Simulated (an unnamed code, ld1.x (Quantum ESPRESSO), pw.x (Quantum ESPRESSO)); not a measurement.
calcium: does the PAW potential hold in the solid?

```
Element                 : Ca
Generator               : ld1.x (Quantum ESPRESSO) 7.5
Type                    : PAW
Functional              : LDA (PW92)
Relativity              : scalar-relativistic
Frozen core             : [Ne]
Valence charge          : 10
Reference configuration : 3s2 3p6 3d0 4s1.75 4p0 (charge +0.25)
Partial waves           : 3s (bound): rcut 1.50, rcutus 1.90 bohr; 4s (bound): rcut 1.50, rcutus 1.90 bohr; 3p (bound): rcut 1.75, rcutus 1.80 bohr; 4p (bound, empty): rcut 1.75, rcutus 1.80 bohr; 3d (bound, empty): rcut 2.00, rcutus 2.55 bohr; 3d channel at 1.1 Ry: rcut 2.00, rcutus 2.55 bohr
Local potential         : all-electron potential smoothed inside 1.90 bohr (lloc = -1)
Core correction         : Bessel-smoothed model core inside 1.85 bohr
Augmentation charge     : BESSEL, radius 1.50 bohr
```

Atomic tests: cutoffs needed: 25 Ry and 45 Ry (the cutoffs (Ry, on a coarse ladder) from which the occupation-weighted sum of valence levels, in a spherical-Bessel basis at the reference potential, stays within 10 and 1 mRy of its value at 400 Ry); ghost test: no extra level below or beside the all-electron valence levels (s, p, d, f tested) (spherical-Bessel basis up to 400 Ry, 20 bohr box); largest excitation error: -13 meV (all-electron minus pseudo) for 3s1 3p6 3d0 4s2 4p0, out of 7 test configurations.

Crystal test: fcc Ca in pw.x 7.5, no spin, 11³ k-points, Fermi–Dirac smearing 0.01 Ry, cutoffs 55/440 Ry. The reference is all-electron LAPW (unnamed code) with the same functional, mesh and smearing; V0 and B0 come from Birch–Murnaghan fits to the pressures at five volumes. Errors are pseudo minus all-electron; Δ is the rms difference of the E(V) curves that follow from these fits, minima aligned, over ±6 % about the mean V0. Mesh and smearing are coarse, so the numbers serve the comparison and aren't converged zero-temperature values; the lattice is a test structure that the element need not adopt.

All-electron: a0 = 5.345 Å (V0 = 38.17 Å³/atom), B0 = 19.5 GPa.

Question: How far does the potential miss the all-electron equation of state?

Answer: mean pressure error (GPa): -0.06; a0 (Å): 5.339; a0 error (%): -0.11; B0 error (%): +0.0; Δ (meV/atom): 0.5.

| V (Å³/atom) | P all-electron (GPa) | P pseudo (GPa) |
| --- | --- | --- |
| 36.278 | 1.07 | 1.00 |
| 37.232 | 0.50 | 0.44 |
| 38.187 | -0.01 | -0.07 |
| 39.142 | -0.47 | -0.53 |
| 40.096 | -0.89 | -0.94 |

Question: At the middle volume, how do free energy and pressure move when the wave cutoff is lowered (ecutrho held at 440 Ry)?

Answer:

| cutoff (Ry) | shift of F (meV/atom) | shift of P (GPa) |
| --- | --- | --- |
| 25 | +90.3 | -1.64 |
| 33 | +36.1 | -0.24 |
| 44 | +3.6 | -0.14 |

The run at the middle volume (56 k-points, 15 iterations) took about 40 s on one core of a shared host (Neoverse-V1, 32 threads, 247 GiB, load 57).
